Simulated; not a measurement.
LiNbO₃ at a changed volume — quadrupolar parameters

The cell is an entry of the Crystallography Open Database (COD), relaxed with PBE at fixed cell and then changed (volume scaled by 0.94, ions relaxed).

Space group R-3c:H (No. 167); a = 5.0329, c = 13.2231 Å, γ = 120.00°.

| site | Wyckoff | site symmetry | x | y | z |
| --- | --- | --- | --- | --- | --- |
| Li | 6a | 32 | 0.0000 | 0.0000 | 0.2500 |
| Nb | 6b | -3. | 0.0000 | 0.0000 | 0.0000 |
| O | 18e | .2 | 0.0293 | 0.3333 | 0.0833 |

One atom of each set is listed; the run and its k-mesh use a cell of 10 atoms with edges of 5.28, 5.28, 5.28 Å.

All values are calculated (DFT, PBE, plane waves and PAW, scalar-relativistic, 420 eV cutoff, Γ-centred 7×7×7 k-points, Fermi–Dirac smearing 0.02 eV), not measured.

Conventions: |V_zz| ≥ |V_yy| ≥ |V_xx|, η = (V_xx − V_yy)/V_zz, C_Q = eQV_zz/h.

⁷Li: I = 3/2, Q = -40.10 mb; 93Nb: I = 9/2, Q = -320.0 mb; ¹⁷O: I = 5/2, Q = -25.58 mb. Quadrupole moments are those of Pyykkö's year-2017 table.

```tsv
site	atoms	first shell	V_xx, V_yy, V_zz (10²¹ V/m²)	η	C_Q (MHz)
Li	2	3 O at 1.82 Å; also 6 O at 2.73 Å	-0.15, -0.15, 0.30	0.00	-0.287
Nb	2	6 O at 1.95 Å	-0.54, -0.54, 1.08	0.00	-8.32
O	6	1 Li at 1.82 Å, 2 Nb at 1.95 Å; also 2 Li at 2.73 Å	0.15, 0.50, -0.64	0.55	0.397
```

An axis of threefold or higher order runs through Li and Nb, so V_zz lies along it and η is zero. At O V_zz points along its shortest bond, to Li (within 1°).

This high-symmetry form of LiNbO3 is unstable when cold, to polar shifts of Li and Nb. The symmetry of the cell holds that distortion back, wholly or in part, and it would change the field gradients, the more the larger the distortion. Without spin–orbit coupling (the program notes it for Nb) the gradients can shift by some per cent, and by up to a factor of two, as the program warns. With these PAW files V_zz is typically within 2 to 3 % of all-electron values, but misses above 10 % occur on Li. At this changed cell the PBE pressure is 22 GPa.

The relaxation (4 steps) took 12 s of wall time (42 s of CPU time) and 0.55 GiB at its peak, on 4 threads of Arm Neoverse V1 (aarch64; 8 cores open to the job, memory cap 8.0 GiB, no GPU), a shared host with a load of 0.3 a core.
